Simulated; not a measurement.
An ordered 4-atom cell of Cd2SeS on the wurtzite lattice (P3m1), relaxed with r2SCAN: 10 runs, each a construction of maximally localised Wannier functions. The symmetry is P3m1 (No. 156, trigonal); conventional cell a = 4.251 Å, c = 6.929 Å, 27.11 Å³ an atom. S has 4 Cd at 2.55–2.57 Å; Se has 4 Cd at 2.63–2.66 Å; Cd has 1 S at 2.55 Å and 3 Se at 2.63 Å; Cd has 3 S at 2.57 Å and 1 Se at 2.66 Å. No spin polarisation. The prototype was imposed, so other structures may be more stable.

```
S Se Cd
1.0
     4.25054    0.00000    0.00000
    -2.12527    3.68108    0.00000
     0.00000    0.00000    6.92943
S Se Cd
1 1 2
Direct
  0.66667 0.33333 0.00283
  0.33333 0.66667 0.49805
  0.66667 0.33333 0.63519
  0.33333 0.66667 0.11393
```

Windows count from the top of the filled bands; a dash means that no such window was set (without an outer window there is no disentanglement). Rows marked drawn have settings drawn at random (some not listed).

| functional | SCF mesh | trial orbitals | functions | mesh | window (eV) | frozen (eV) | settings | Ω total (Å²) | Ω invariant (Å²) | largest spread (Å²) | least projectability | interpolation miss of the model's filled bands (eV, to the nearest computed level) |
| --- | --- | --- | --- | --- | --- | --- | --- | --- | --- | --- | --- | --- |
| PBE | 6×6×4 | S s, S p, Se s, Se p | 8 | 6×6×4 | – | – | chosen | 17.34 | 16.60 | 2.33 | 0.78 | 0.098 |
| PBE | 6×6×4 | S s, S p, Se s, Se p | 8 | 6×6×2 | – | – | chosen | 16.66 | 15.81 | 2.17 | 0.78 | 0.249 |
| PBE | 6×6×4 | S p, Se p | 6 | 6×6×4 | – | – | chosen | 17.35 | 16.92 | 3.12 | 0.76 | 0.100 |
| PBE | 6×6×4 | Cd d, S p, Se p | 16 | 6×6×4 | – | – | chosen | 21.08 | 20.23 | 2.62 | 0.80 | 0.100 |
| PBE | 6×6×4 | Cd d | 10 | 6×6×4 | – | – | chosen | 9.28 | 9.19 | 1.13 | 0.85 | 0.002 |
| r2SCAN | 6×6×4 | S s, S p, Se s, Se p | 8 | 6×6×4 | – | – | chosen | 16.82 | 16.07 | 2.26 | 0.80 | 0.067 |
| r2SCAN | 6×6×4 | Cd d, S p, Se p | 16 | 6×6×4 | – | – | chosen | 20.49 | 19.73 | 2.52 | 0.83 | 0.068 |
| r2SCAN | 6×6×4 | S p, Se p | 6 | 6×6×4 | – | – | chosen | 16.76 | 16.40 | 3.00 | 0.79 | 0.068 |
| HSE06 | 6×6×4 | S s, S p, Se s, Se p | 8 | 6×6×4 | – | – | chosen | 16.31 | 15.58 | 2.19 | 0.81 | – |
| PBE | 6×6×4 | S s, S p, Se s, Se p (loose tolerance) | 8 | 6×6×4 | – | – | drawn | 17.34 | 16.60 | 2.33 | 0.78 | 0.098 |

A dash in the last column means that the miss wasn't evaluated.

For S s, S p, Se s, Se p with PBE the spread goes 16.66 Å² (6×6×2), 17.34 Å² (6×6×4): finite differences on a coarse mesh understate it.

The runs are scalar-relativistic, without spin-orbit coupling.

Run times: 10 timed runs behind this (inputs of 4 atoms) took 6.6 s to 4.9 min of wall time each (median 7.6 s), on 4 threads of Arm Neoverse V2. Launch command: `dft run input.yaml --threads 4 --pin off --max-ram 3686MiB --backend cpu --events-out ev --progress --plain --runs-dir out`. The hosts were shared with other jobs. The program was a development build.
